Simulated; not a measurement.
**SrAlGeH: phonons across the zone**

Level of theory: DFT PBE, scalar-relativistic, plane waves, PAW. Plane waves to 420 eV; Γ-centred k mesh 6×6×6; fixed occupations. No spin polarisation. Phonons by linear response, acoustic sum rule imposed.

Relaxed structure:
```yaml
crystal:
  lattice:
    - [4.26999, 0.00000, 0.00000]
    - [-2.13500, 3.69792, 0.00000]
    - [0.00000, 0.00000, 4.97317]
  atoms:
    - { symbol: Sr, position: [0.66667, 0.33333, 0.99783] }
    - { symbol: Al, position: [0.00000, 0.00000, 0.54172] }
    - { symbol: Ge, position: [0.33333, 0.66667, 0.43798] }
    - { symbol: H, position: [0.00000, 0.00000, 0.89327] }
```

It comes from a database structure that was distorted and then relaxed. The q mesh is coarse, so values between its points are rough. It needn't be the stable form of this composition.

Force constants from linear response on a 2×2×2 q mesh.

Problem. Is the structure dynamically stable on this mesh?

Solution. Yes, on this mesh: no mode is imaginary.

Problem. Give the frequencies (cm⁻¹; i marks imaginary ones) at the irreducible q points, in fractions of the reciprocal vectors, the Γ row without the LO field.

Solution.
```
                  q  star                                     frequencies
  0.000 0.000 0.000     1      0 0 0 115 121 121 218 336 336 781 781 1228
 0.000 0.000 -0.500     1    88 88 89 89 103 125 213 337 337 808 808 1309
 0.000 -0.500 0.000     3   83 90 96 111 130 171 254 316 323 795 849 1245
0.000 -0.500 -0.500     3  76 77 102 108 125 168 260 315 326 797 820 1233
```

Cost: the PBE phonon run behind this needed 12 min (wall time) on one thread of Arm Neoverse V1, with a peak memory of 2.2 GiB. The command was `dft run input.yaml --threads 1 --pin off --max-ram 2560MiB --backend cpu --events-out ev --progress --plain --runs-dir out`. The host was shared, so the time is rough. The program was a development build.
